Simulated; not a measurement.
Theory: DFT PBE, scalar-relativistic, plane waves, PAW. All cells share a 420 eV cutoff and Γ-centred k meshes spaced about 0.3 Å⁻¹ or finer (0.25 for metals, 2π included). No spin polarisation.

Temperature and zero-point effects are left out.

Two relaxed structures of Sc2NF3:

1.

Space group P2_1 (No. 4). a = 5.405 Å, b = 5.424 Å, c = 6.259 Å, α = 90.00°, β = 115.39°, γ = 90.00°
| atom | site | symmetry | x | y | z |
| --- | --- | --- | --- | --- | --- |
| Sc | 2a | 1 | 0.0732 | 0.4295 | 0.6711 |
| Sc | 2a | 1 | 0.5970 | 0.9876 | 0.6709 |
| N | 2a | 1 | 0.7553 | 0.7085 | 0.5106 |
| F | 2a | 1 | 0.9285 | 0.2088 | 0.8595 |
| F | 2a | 1 | 0.3910 | 0.4569 | 0.9997 |
| F | 2a | 1 | 0.7078 | 0.2087 | 0.4148 |

2.

Space group P-4m2 (No. 115). a = 3.653 Å, b = 3.653 Å, c = 5.232 Å, α = 90.00°, β = 90.00°, γ = 90.00°
```tsv
atom	site	symmetry	x	y	z
Sc	2g	2mm.	0.0000	0.5000	0.2860
N	1d	-4m2	0.0000	0.0000	0.5000
F	1b	-4m2	0.5000	0.5000	0.0000
F	1a	-4m2	0.0000	0.0000	0.0000
F	1c	-4m2	0.5000	0.5000	0.5000
```

Question: Which would you expect to be lower, and how large is the difference?

Answer: Cell 1 is lower, by 115 meV/atom. Cell 1 has space group P2_1 (No. 4), 13.8 Å³/atom and a gap of 3.03 eV on its mesh; cell 2 has space group P-4m2 (No. 115), 11.6 Å³/atom and a gap of 2.67 eV. Counting F or N atoms around Sc (for each partner element, those within 1.25 times its shortest distance or 1.15 times the sum of covalent radii, where it is the nearest in units of that sum or under 1.3), cell 1 has Sc 6 and cell 2 has Sc 8. The lower one is the more open, so pressure narrows the difference. In cell 1, Sc on its first site has 3 F at 2.04–2.13 Å, 2 N at 2.12–2.18 Å and 1 F at 2.28 Å; N has 4 Sc at 2.12–2.18 Å and 4 F at 2.73–2.77 Å; F on its first site is surrounded by 2 Sc at 2.06 Å and 3 F at 2.51–2.64 Å; 3 more sites not described. In cell 2, Sc is surrounded by 2 F at 2.14 Å, 2 N at 2.14 Å and 4 F at 2.36 Å; around N lie 4 Sc at 2.14 Å and 6 F at 2.58–2.62 Å; around F on its first site lie 4 Sc at 2.36 Å and 6 F at 2.58–2.62 Å; 2 more sites not described. Both come from trial cells of a structure search.

Kohn–Sham gaps at this level usually fall short of measured ones. With atoms moved at random, cell 1 came back. Cell 2 had no clear such test and can be a saddle point.

Wall-clock times, where recorded: PBE cell relaxation (2 runs, 6 to 12 atoms), 23 s to 1.7 min each on 1 to 4 threads; PBE phonon run, 15 min on 3 threads. They ran on Arm Neoverse V2. Launch command of the longest: `dft run input.yaml --threads 3 --pin off --max-ram 7680MiB --backend cpu --events-out ev --progress --plain --runs-dir out`. This isn't a like-for-like benchmark. The hosts were shared, so the times are rough. The program was a development build.
